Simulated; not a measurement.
This Zn4SeS3 structure is the end of a relaxation. The cell was found from a structure generator's guess, not taken from experiment.

Computed with DFT PBE, scalar-relativistic, plane waves, PAW. Cutoff 420 eV, Γ-centred mesh, Gaussian smearing, no spin polarisation.

```
Zn Se S
1.0
     3.90063    0.00000    0.00000
     0.00000    3.90063    0.00000
     0.00000    0.00000   11.02761
Zn Se S
4 1 3
Cartesian
  1.9503 0.0000 6.8534
  0.0000 1.9503 9.5375
  1.9503 0.0000 1.4901
  0.0000 1.9503 4.1742
  1.9503 1.9503 0.0000
  0.0000 0.0000 8.1955
  0.0000 0.0000 2.8321
  1.9503 1.9503 5.5138
```

The zero of energy is the elements' standard structures at the same level; no fitted shifts are applied.

Problem. Find its symmetry and describe it.

Solution. P-4m2 (No. 115), with Se and S ordered on zinc blende sites. Conventional cell: a = 3.901 Å, c = 11.028 Å. Around Zn on its first site lie 4 S at 2.37 Å; Zn on its second site has 2 S at 2.37 Å and 2 Se at 2.45 Å; Se has 4 Zn at 2.45 Å; S on a site of symmetry 2mm is surrounded by 4 Zn at 2.37 Å; 1 more site not described.

Problem. How far does it lie from the elements in energy?

Solution. −0.788 eV/atom. Whether it is stable depends on the other phases of the system, which aren't compared here.

Problem. Is it a metal?

Solution. No, the gap on the 8×8×4 mesh is 1.70 eV.

The last run used an 8×8×4 mesh (in the run's order of axes) for its 8-atom cell and Gaussian smearing of 0.02 eV. Kohn–Sham gaps at this level usually fall short of measured ones. The reference forms of S and Se are held partly by dispersion forces, which this level lacks. A later test with randomly moved atoms came back to the same energy, though modes that don't fit the test's cell weren't probed.

Wall time of the runs with 8 atoms in the input, where recorded: PBE single point, 17 s; PBE cell relaxation (2 runs), 75 s to 4.8 min each. They ran on one thread of Intel Xeon at 2.5 GHz (Skylake/Cascade Lake). Launch command: `dft run input.yaml --threads 1 --pin off --max-ram 2560MiB --backend cpu --events-out ev --progress --plain --runs-dir out`. This isn't a like-for-like benchmark. The hosts were shared, so the times are rough. The program was a development build.
